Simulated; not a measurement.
A single layer of NbTe2 after relaxation (a trial structure of the 1T type):

```
CELL_PARAMETERS angstrom
3.59420 0.00000 0.00000
-1.79710 3.11267 0.00000
0.00000 0.00000 32.00000
ATOMIC_POSITIONS crystal
Nb 0.00000 0.00000 0.50000
Te 0.33333 0.66667 0.55864
Te 0.66667 0.33333 0.44136
```

Level of theory: DFT PBE+D3(BJ), scalar-relativistic, plane waves, PAW. Plane waves to 420 eV, a k mesh through Γ of 15×15×1 on the computed 3-atom cell and Gaussian smearing (0.10 eV); no spin polarisation. No periodic images along c.

```
Band gap on the sampled k points : none (metal)
Work function                    : 4.57 eV
Bader charges (e)                : Nb1 1.07, Te2 -0.54, Te3 -0.54
```

Spin-orbit coupling is left out, which matters for the bands of heavy elements.

The PBE+D3(BJ) single point behind this (3 atoms in its input) took 74 s (wall time) on one thread (processor not recorded). The program was a development build.
